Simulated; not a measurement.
The calculation used DFT PBE, scalar-relativistic, plane waves, PAW. Settings: cutoff 420 eV, Γ-centred meshes spaced at most about 0.3 Å⁻¹, and about 0.25 Å⁻¹ or finer for metals (2π included), Gaussian smearing. No spin polarisation in the final relaxations.

Temperature and zero-point effects are left out.

Two relaxed structures of Ti3AlN4:

A.

```yaml
crystal:
  lattice:
    - [2.97366, 0.00000, 0.00000]
    - [0.00000, 2.97366, 0.00000]
    - [0.00000, 0.00000, 8.46312]
  atoms:
    - { symbol: Ti, position: [0.00000, 0.00000, 0.74271] }
    - { symbol: Ti, position: [0.00000, 0.00000, 0.25729] }
    - { symbol: Ti, position: [0.50000, 0.50000, 0.50000] }
    - { symbol: Al, position: [0.50000, 0.50000, 0.00000] }
    - { symbol: N, position: [0.00000, 0.00000, 0.00000] }
    - { symbol: N, position: [0.50000, 0.50000, 0.24038] }
    - { symbol: N, position: [0.00000, 0.00000, 0.50000] }
    - { symbol: N, position: [0.50000, 0.50000, 0.75962] }
```

B.

```yaml
crystal:
  lattice:
    - [4.55703, 0.00000, 0.00000]
    - [0.00000, 4.55703, 0.00000]
    - [0.00000, 0.00000, 4.55703]
  atoms:
    - { symbol: Ti, position: [0.50000, 0.00000, 0.00000] }
    - { symbol: Ti, position: [0.00000, 0.00000, 0.50000] }
    - { symbol: Ti, position: [0.00000, 0.50000, 0.00000] }
    - { symbol: Al, position: [0.50000, 0.50000, 0.50000] }
    - { symbol: N, position: [0.74388, 0.25612, 0.74388] }
    - { symbol: N, position: [0.74388, 0.74388, 0.25612] }
    - { symbol: N, position: [0.25612, 0.25612, 0.25612] }
    - { symbol: N, position: [0.25612, 0.74388, 0.74388] }
```

**Question.** Which would you expect to be lower, and how large is the difference?

**Answer.** A is lower, by 271 meV/atom. A has Ti and Al ordered on rock salt sites, space group P4/mmm (No. 123), 9.4 Å³/atom and no gap on its mesh; B has Ti and Al ordered on zinc blende sites, space group P-43m (No. 215), 11.8 Å³/atom and no gap. Counting N atoms around Al and Ti (those within 1.25 times the shortest such distance or 1.15 times the sum of covalent radii), A has Ti 6, Al 6 and B has Ti 4, Al 4. The denser one is the lower, and pressure would at first widen the difference. Both come from invented guesses.

Cells relaxed within their symmetry can be saddle points.

Of two of the runs behind this (PBE cell relaxation; inputs of 8 atoms), the shorter took 22 s of wall time and the longer 34 s, on one thread of Intel Xeon 6975P-C (Granite Rapids). Launch command: `dft run input.yaml --threads 1 --pin off --max-ram 2560MiB --backend cpu --events-out ev --progress --plain --runs-dir out`. The hosts were shared, and the program was a development build.
